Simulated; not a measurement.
## Co₃Si₅Ru₂: stable or not

It was reached by relaxing an invented guess, and it needn't be the stable form of this composition.

Method: DFT PBE, scalar-relativistic, plane waves, PAW. Plane waves to 420 eV, a 14×14×4 mesh through Γ for the 10-atom cell and 0.10 eV Gaussian smearing; collinear spin.

```cif
data_structure
_symmetry_space_group_name_H-M 'P4/mmm'
_symmetry_Int_Tables_number 123
_cell_length_a 2.8954
_cell_length_b 2.8954
_cell_length_c 13.7754
_cell_angle_alpha 90.000
_cell_angle_beta 90.000
_cell_angle_gamma 90.000
_cell_volume 115.48
loop_
_atom_site_label
_atom_site_type_symbol
_atom_site_symmetry_multiplicity
_atom_site_Wyckoff_symbol
_atom_site_fract_x
_atom_site_fract_y
_atom_site_fract_z
_atom_site_occupancy
Co1 Co 2 g 0.00000 0.00000 0.68987 1
Co2 Co 1 b 0.00000 0.00000 0.50000 1
Si1 Si 2 h 0.50000 0.50000 0.78478 1
Si2 Si 1 c 0.50000 0.50000 0.00000 1
Si3 Si 2 h 0.50000 0.50000 0.40510 1
Ru1 Ru 2 g 0.00000 0.00000 0.89233 1
```

The zero of energy is the elements' standard structures at the same level; no fitted shifts are applied.

Task: These tests were run: energy against the elements; random kick, then relaxation without symmetry; phonons at Γ. What do they show?

Result:

```csv
test,result
energy against the elements,−0.47 eV/atom
"random kick, then relaxation without symmetry",returns
phonons at Γ,lowest optical mode 69 cm⁻¹
```

It fails none of these tests. Other phases of the system weren't compared here, so this isn't yet thermodynamic stability. Phonons away from Γ weren't computed.

The kick test ran on a coarse mesh. The run for the phonons used a 14×14×4 k mesh and Fermi–Dirac smearing of 0.15 eV.

Wall time of the runs, where recorded: PBE single point (10 atoms), 9.4 s; PBE cell relaxation (3 runs, 10 atoms), 49 s to 8.4 min each; PBE phonon run, 19 min. They ran on 4 threads of AMD EPYC 7R43 (Zen 3). Launch command: `dft run input.yaml --threads 4 --pin off --max-ram 8192MiB --backend cpu --events-out ev --progress --plain --runs-dir out`. This isn't a like-for-like benchmark. The hosts were shared, so the times are rough. The program was a development build.
